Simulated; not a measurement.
Theory: DFT PBE, scalar-relativistic, plane waves, PAW. Settings: cutoff 420 eV, Γ-centred meshes spaced at most about 0.3 Å⁻¹, and about 0.25 Å⁻¹ or finer for metals (2π included), Gaussian smearing. No spin polarisation in the final relaxations.

All energies are static (0 K, no zero-point motion). All come from trial cells, and lower structures may exist.

**Question.** Order these relaxed structures of Ga2SeS3 by energy, lowest first, with the energy over the lowest of them.
A.

```cif
data_structure
_symmetry_space_group_name_H-M 'P4/mmm'
_symmetry_Int_Tables_number 123
_cell_length_a 4.7260
_cell_length_b 4.7260
_cell_length_c 7.6103
_cell_angle_alpha 90.000
_cell_angle_beta 90.000
_cell_angle_gamma 90.000
_cell_volume 169.98
loop_
_atom_site_label
_atom_site_type_symbol
_atom_site_symmetry_multiplicity
_atom_site_Wyckoff_symbol
_atom_site_fract_x
_atom_site_fract_y
_atom_site_fract_z
_atom_site_occupancy
Ga1 Ga 2 h 0.50000 0.50000 0.69043 1
Se1 Se 1 c 0.50000 0.50000 0.00000 1
S1 S 2 e 0.50000 0.00000 0.50000 1
S2 S 1 b 0.00000 0.00000 0.50000 1
```

B.

```cif
data_structure
_symmetry_space_group_name_H-M 'P6/mmm'
_symmetry_Int_Tables_number 191
_cell_length_a 6.5356
_cell_length_b 6.5356
_cell_length_c 3.2762
_cell_angle_alpha 90.000
_cell_angle_beta 90.000
_cell_angle_gamma 120.000
_cell_volume 121.19
loop_
_atom_site_label
_atom_site_type_symbol
_atom_site_symmetry_multiplicity
_atom_site_Wyckoff_symbol
_atom_site_fract_x
_atom_site_fract_y
_atom_site_fract_z
_atom_site_occupancy
Ga1 Ga 2 c 0.33333 0.66667 0.00000 1
Se1 Se 1 a 0.00000 0.00000 0.00000 1
S1 S 3 g 0.50000 0.00000 0.50000 1
```

C.

```cif
data_structure
_symmetry_space_group_name_H-M 'R-3m:H'
_symmetry_Int_Tables_number 166
_cell_length_a 6.9643
_cell_length_b 6.9643
_cell_length_c 9.1151
_cell_angle_alpha 90.000
_cell_angle_beta 90.000
_cell_angle_gamma 120.000
_cell_volume 382.87
loop_
_atom_site_label
_atom_site_type_symbol
_atom_site_symmetry_multiplicity
_atom_site_Wyckoff_symbol
_atom_site_fract_x
_atom_site_fract_y
_atom_site_fract_z
_atom_site_occupancy
Ga1 Ga 6 c 0.33333 0.66667 0.31811 1
Se1 Se 3 a 0.00000 0.00000 0.00000 1
S1 S 9 d 0.83333 0.16667 0.16667 1
```

D.

```cif
data_structure
_symmetry_space_group_name_H-M 'P4/mmm'
_symmetry_Int_Tables_number 123
_cell_length_a 3.2624
_cell_length_b 3.2624
_cell_length_c 9.8812
_cell_angle_alpha 90.000
_cell_angle_beta 90.000
_cell_angle_gamma 90.000
_cell_volume 105.17
loop_
_atom_site_label
_atom_site_type_symbol
_atom_site_symmetry_multiplicity
_atom_site_Wyckoff_symbol
_atom_site_fract_x
_atom_site_fract_y
_atom_site_fract_z
_atom_site_occupancy
Ga1 Ga 2 g 0.00000 0.00000 0.33175 1
Se1 Se 1 a 0.00000 0.00000 0.00000 1
S1 S 2 h 0.50000 0.50000 0.18179 1
S2 S 1 d 0.50000 0.50000 0.50000 1
```

**Answer.** C (0 meV/atom), A (50 meV/atom), B (146 meV/atom), D (240 meV/atom). Forms: C R-3m; A P4/mmm; B P6/mmm; D P4/mmm. Counting S or Se atoms around Ga (for each partner element, those within 1.25 times its shortest distance or 1.15 times the sum of covalent radii, where it is the nearest in units of that sum or under 1.3; a plus sign parts groups by distance over the sum of covalent radii; the shortest distance is added where it exceeds 1.18 times the sum of covalent radii): C has Ga 3; A has Ga 1+4; B has Ga 6; D has Ga 8 from 2.7 Å. A holds S–S nets (shortest 2.36 Å) (bonds between like non-metal atoms; other contacts aren't counted). Even the lowest lies +0.04 eV/atom against the elements.

A magnetic state wasn't ruled out in cells without spin, among them P6/mmm. Cells relaxed within their symmetry can be saddle points. Some types were kept out of the candidates beforehand, so the set may lack a known form.

Cost: 4 of the runs behind this (PBE cell relaxation; inputs of 6 atoms) needed 26 s to 2.1 min of wall time each, on one thread of Arm Neoverse V2. Launch command: `dft run input.yaml --threads 1 --pin off --max-ram 2560MiB --backend cpu --events-out ev --progress --plain --runs-dir out`. The hosts were shared, and the program was a development build.
